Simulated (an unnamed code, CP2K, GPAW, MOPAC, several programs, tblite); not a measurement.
Many methods on one cell: InGaP2 (ordering on zincblende)

An ordered 4-atom cell of InGaP2 on the zincblende lattice (P-4m2), relaxed with r2SCAN in the unnamed code, was computed with several methods. It is tetragonal, P-4m2 (No. 115); a = 4.004 Å, c = 5.713 Å in the conventional setting, 22.90 Å³ an atom. Around Ga lie 4 P at 2.39 Å; around P lie 2 Ga at 2.39 Å and 2 In at 2.53 Å; around In lie 4 P at 2.53 Å. No spin polarisation. The prototype was imposed, so other structures may be more stable.

```cif
data_structure
_symmetry_space_group_name_H-M 'P-4m2'
_symmetry_Int_Tables_number 115
_cell_length_a 4.0043
_cell_length_b 4.0043
_cell_length_c 5.7126
_cell_angle_alpha 90.000
_cell_angle_beta 90.000
_cell_angle_gamma 90.000
_cell_volume 91.60
loop_
_atom_site_label
_atom_site_type_symbol
_atom_site_symmetry_multiplicity
_atom_site_Wyckoff_symbol
_atom_site_fract_x
_atom_site_fract_y
_atom_site_fract_z
_atom_site_occupancy
Ga1 Ga 1 a 0.00000 0.00000 0.00000 1
P1 P 2 g 0.00000 0.50000 0.22865 1
In1 In 1 c 0.50000 0.50000 0.50000 1
```

Gaps and times are for a single point on this cell; volume and bulk modulus come from each method's own relaxation or energy curve at fixed shape, which is too stiff where a cell has free coordinates or axes. Times are rough, from shared hosts (Arm Neoverse V1), and each method has its own mesh and cell size. A double dagger marks a value from a curve with shape and coordinates held. PM7 (MOPAC) and PM6 (MOPAC): levels, charges or heat of formation failed a check of plausibility, so no values are given. A star marks a curve whose lowest point is an end point. PM6 (MOPAC), PM7 (MOPAC), GFN2-xTB (tblite) treat a cluster of cells at its zone centre, which samples few k points: where these miss a band edge, the gap comes out too large for that reason alone. Gaps from k meshes are read at a limited set of points (mesh, symmetry points, PBE's band edges), so each method's own least gap may be somewhat smaller. xTB and the PM methods were fitted mostly to molecules, and can miss a solid's gap by electronvolts. Minimal bases can be far off for gaps. GLLB-SC's gap includes the derivative discontinuity. d marks a direct gap, i an indirect one (no mark: not told apart), a dash a value that wasn't computed or didn't pass its checks.

| method | kind | gap (eV) | own volume (Å³/atom) | bulk modulus (GPa) | atoms computed | processor time |
| --- | --- | --- | --- | --- | --- | --- |
| light PBE (260 eV and a coarse mesh) | light plane-wave | 0.92 d | – | – | 4 | 1.5 s |
| PM7 (MOPAC) | semi-empirical | – | – | – | 72 | – |
| GFN2-xTB (tblite) | tight binding | 1.32 | 25.06*‡ | 41*‡ | 72 | – |
| PBE | semilocal | 0.92 d | 23.55 | 67‡ | 4 | 9.3 s |
| PBE/SZV (CP2K) | small basis | 1.30 d | – | – | 4 | – |
| PM6 (MOPAC) | semi-empirical | – | – | – | 72 | – |
| PBE/single zeta (GPAW) | small basis | 1.02 d | – | – | 4 | – |
| r2SCAN | semilocal | 1.36 d | 22.90 | 77‡ | 4 | 21 s |
| GLLB-SC (GPAW) | model potential | 1.77 | – | – | 4 | – |
| PBE/DZVP (CP2K) | small basis | 0.88 d | – | – | 4 | – |

Against r2SCAN (1.36 eV) and with closed or daggered gaps left aside, the nearest gap at the points sampled is that of GFN2-xTB (tblite) (-0.04 eV) and the farthest that of PBE/DZVP (CP2K) (-0.48 eV). r2SCAN is only a yardstick of convenience: semilocal gaps usually lie below measured ones, which GLLB-SC and hybrids aim to mend.

Volumes against r2SCAN's: PBE +2.8 %.

Runs without a result: GFN1-xTB (tblite) (single point).

Spin-orbit coupling is left out, which matters wherever the heavy atoms make up the band edges.
